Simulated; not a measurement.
# H$_{2}$S single point

Input file of the program:

```yaml
crystal:
  lattice:
    - [0.0, 2.870816, 2.870816]
    - [2.870816, 0.0, 2.870816]
    - [2.870816, 2.870816, 0.0]
  atoms:
    - { symbol: H, position: [0.25, 0.25, 0.25] }
    - { symbol: H, position: [0.75, 0.75, 0.75] }
    - { symbol: S, position: [0.0, 0.0, 0.0] }
  symmetry: { tolerance: 0.0003 }
kpoints:
  mp_grid: { grid: [10, 10, 10], shift: [0, 0, 0] }
  band_path:
    path:
      - [0.0, 0.0, 0.0]
      - [0.5, 0.0, 0.5]
      - [0.625, 0.25, 0.625]
      - [0.375, 0.375, 0.75]
      - [0.0, 0.0, 0.0]
      - [0.5, 0.5, 0.5]
      - [0.5, 0.25, 0.75]
      - [0.5, 0.0, 0.5]
    npoints: 8
magnetization:
  spin_polarized: false
scf:
  occupations: { method: fermi_dirac }
  lower_state_search: "off"
  max_iter: 200
hamiltonian:
  pseudopotentials: { kind: paw }
  xc: pbe
basis:
  ecutwfc: 420
  fft_grid_basis: typed
output:
  forces: true
  stress: true
  eigenvalues: true
  bader: true
  populations: true
  elf: true
  write_potential: true
  volumetric_format: npy
  dos:
    e_range: [-12, 8]
    de: 0.05
    projected: { site_lists: { H: [H], S: [S] } }
checkpoint:
  read: saved_state
```

The run starts from an earlier solution of this cell. 

Parts of the output:

```
SCF iter   1: F=—  Δρ=2.42e-3  dr2=4.23e-3
SCF iter   2: F=—  Δρ=2.39e-3  dr2=4.46e-3
SCF iter   3: F=—  Δρ=2.14e-4  dr2=1.69e-5
SCF iter   4: F=—  Δρ=2.11e-5  dr2=1.84e-7
SCF iter   5: F=-929.4269 eV  Δρ=8.92e-6  dr2=1.10e-8
Free energy (F): -929.4269 eV
Harris-Foulkes:  -929.4269 eV  (|F-HF|=7.03e-8)
Internal energy: -929.3989 eV  (E = F + TS)
E sigma→0 (E₀):  -929.4129 eV
Entropy (-TS):   -0.0280 eV (-9.334 meV/atom)
Fermi energy:    -0.3305 eV
--- Per-component energies (eV) ---
  E_band       = -36.2991
  E_kinetic    = 117.7207
  E_local      = -170.3034  (includes V_loc(G=0)·N_el)
  E_nonlocal   = 30.7383
  E_hartree    = 45.8772
  E_xc         = -107.5455
  E_vxc        = -100.7723  (∫ρ·V_xc dr)
  E_paw        = -600.5452  (= ΣΔE_a)
  E_vpaw       = -5.4351  (= ΣTr[D̂ρ^β])
  E_aug_tail   = -0.0014  (compensation charges beyond the density's cutoff)
  E_ewald      = -245.3397
  E_smearing   = -0.0280  (= −TS)
--- Stress (GPa, compression-positive) ---
      -15.4113       0.0000       0.0000
        0.0000     -15.4113       0.0000
        0.0000       0.0000     -15.4113
  P = ⅓ Tr σ = -15.4113 GPa (-154.113 kbar)
--- Löwdin populations: 3 sites ---
  site symbol       q [e]
     0      H      0.8963
     1      H      0.8963
     2      S      6.1803
  spilling = 0.0034 (of n_electrons = 8.0000)
--- Bader charges: 3 sites ---
  site symbol  charge [e]  shift [e]
     0      H      0.1518     0.0000
     1      H      0.1517     0.0000
     2      S     -0.3035     0.0000
```

Origin: a known structure type with other elements, at an estimated volume, so it need not be a known compound. Caveats: atoms or cell far from equilibrium.

Time and hardware: the run behind this (3 atoms in its input) took 12 s of wall time on one thread (processor not recorded). The program was a development build.
